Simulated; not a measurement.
# C interstitial in LaAgSb2

Computed with a plane-wave PAW code (scalar-relativistic, PAW set soft_2): PBE, no spin polarisation, 420 eV cutoff, k-mesh 3×3×2 shifted by half a step.

The relaxed host crystal (no gap at this level of theory):

```xyz
8
Lattice="4.4326 0.0000 0.0000 0.0000 4.4326 0.0000 0.0000 0.0000 10.9638" Properties=species:S:1:pos:R:3 pbc="T T T"
La    2.2163    0.0000    2.6310
La    0.0000    2.2163    8.3328
Ag    0.0000    0.0000    5.4819
Ag    2.2163    2.2163    5.4819
Sb    0.0000    0.0000    0.0000
Sb    2.2163    2.2163    0.0000
Sb    2.2163    0.0000    7.3514
Sb    0.0000    2.2163    3.6124
```

Supercell of 32 atoms, rows of the matrix [[2,0,0],[0,-2,0],[0,0,-1]] times the cell vectors; C interstitial at (0.000, 0.500, 0.545) in fractions of the cell above. Atoms are relaxed at the host's cell, from a start shaken by 0.05 Å near the defect.

Q: How does the lattice relax around the defect?

A: Distances from the added C (Å), by shell of the perfect crystal:

```csv
shell,perfect crystal,"relaxed, charge 0"
4 Ag,2.27,2.32
1 La,2.35,2.58
1 Sb,2.37,2.18
4 Sb,3.42,3.67
```

| charge | gap of the cell on the mesh (eV) |
| --- | --- |
| 0 | 0.00 |

Formation energy of the neutral defect: 4.26 eV, taking atoms from and to the elements' standard states (no corrections for gases), so it belongs to those chemical potentials alone.

Caveats: small supercell, so energies and levels can be off by tenths of an eV; one random start near the defect, so other minima are possible.

Wall time of the runs, where recorded: PBE single point (32 atoms), 10 s; PBE cell relaxation (2 runs, 8 atoms), 17 to 27 s each; PBE relaxation (33 atoms), 8.3 min. They ran on 8 threads of Arm Neoverse V1. Launch command: `dft run input.yaml --threads 8 --pin off --max-ram 14336MiB --backend cpu --events-out ev --progress --plain --runs-dir out`. The times give a sense of scale, and aren't a controlled comparison. The machines were shared with other jobs. The program was a development build.
